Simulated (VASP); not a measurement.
Write the native input for VASP 6.6.1 that does the following.

| Quantity | Value |
| --- | --- |
| Task | electrostatic potential |
| Functional | LDA |
| Potentials or basis | VASP PAW LDA potentials, release 64 (Al, As, Ga_d) |
| Cutoff | 520 eV |
| k mesh | 7 × 5 × 1 |
| Occupations | gaussian, width 0.05 eV |
| Spin | no spin polarisation |
| Further INCAR settings | ALGO = Normal; EDIFF = 1e-06 |

The structure of AlGaAs2 (an interface model) lies in POSCAR:

```
AlGaAs2                                 
1.0
    4.0396952780      0.0000000000      0.0000000000
    0.0000000000      5.7129918500      0.0000000000
    0.0000000000      0.0000000000     31.5452472326
  Al              As              Ga            
     8    16     8
Direct
     0.0000000000000000    0.9975618631182203    0.9956993629407365
     0.5000000000000000    0.4975899256697061    0.0583649928348309
     0.0000000000000000    0.9984114002761691    0.1211488273526947
     0.5000000000000000    0.4985504404126705    0.1838291049027655
     0.0000000000000000    0.9983339044813306    0.2465399851243447
     0.5000000000000000    0.4983618238373689    0.3091352531216015
     0.0000000000000000    0.9978782225897503    0.3719575564262312
     0.5000000000000000    0.4974336714595462    0.4346477112670777
     0.0000000000000000    0.2509710820126523    0.0583558419374958
     0.5000000000000000    0.7510191414697887    0.9957272556153621
     0.0000000000000000    0.2515404207322133    0.1838758664247782
     0.5000000000000000    0.7512591725351843    0.1210388231793405
     0.0000000000000000    0.2513937794608358    0.3092299628806013
     0.5000000000000000    0.7517429948957806    0.2464927486410604
     0.0000000000000000    0.2510617701011767    0.4346757191833435
     0.5000000000000000    0.7508108948828457    0.3719486612372333
     0.0000000000000000    0.2527277085246249    0.5594909982630270
     0.5000000000000000    0.7526290120796143    0.4970559895736532
     0.0000000000000000    0.2516143083742012    0.6839430338028497
     0.5000000000000000    0.7520185958047619    0.6217647820159725
     0.0000000000000000    0.2518778658777286    0.8086402458643611
     0.5000000000000000    0.7514033074817114    0.7463567645015470
     0.0000000000000000    0.2525795577194517    0.9332412356536919
     0.5000000000000000    0.7528534122358154    0.8708919303784088
     0.0000000000000000    0.9988399462072367    0.4972781360585993
     0.5000000000000000    0.4993821661787574    0.5593977924892968
     0.0000000000000000    0.9980914228661473    0.6216443894879117
     0.5000000000000000    0.4978716229464289    0.6839947335315163
     0.0000000000000000    0.9981204389238999    0.7463084956186068
     0.5000000000000000    0.4981053247526159    0.8087461605894855
     0.0000000000000000    0.9989936286365836    0.8709553127179004
     0.5000000000000000    0.4989711734551813    0.9330566285836703
```

The input as run:

INCAR

```
  PREC = Accurate
  ENCUT = 520
  EDIFF = 1E-6
  ISMEAR = 0
  SIGMA = 0.05
  LREAL = F
  LASPH = T
  NELM = 60
  ALGO = Normal
  ISIF = 2
  LWAVE = F
  LCHARG = T
  LVHAR = T
  KPAR = 8
```

KPOINTS

```
Automatic mesh
0
Gamma
  7 5 1
```

Potentials or basis: VASP PAW LDA potentials, release 64 (Al, As, Ga_d).

Launch:

```sh
$ cat potpaw_LDA.64/Al/POTCAR potpaw_LDA.64/As/POTCAR potpaw_LDA.64/Ga_d/POTCAR > POTCAR
$ mpirun -np 8 vasp_std > vasp.out
```

It gave:

| Quantity | Value |
| --- | --- |
| Pressure | -1.6 GPa |
| Largest force | 0.020 eV/Å |
| Band gap on the k mesh | 0.77 eV, direct |

It took 5 min on 8 MPI ranks on Intel(R) Xeon(R) 6975P-C (Granite Rapids) (shared host), peak memory 0.99 GiB a rank.
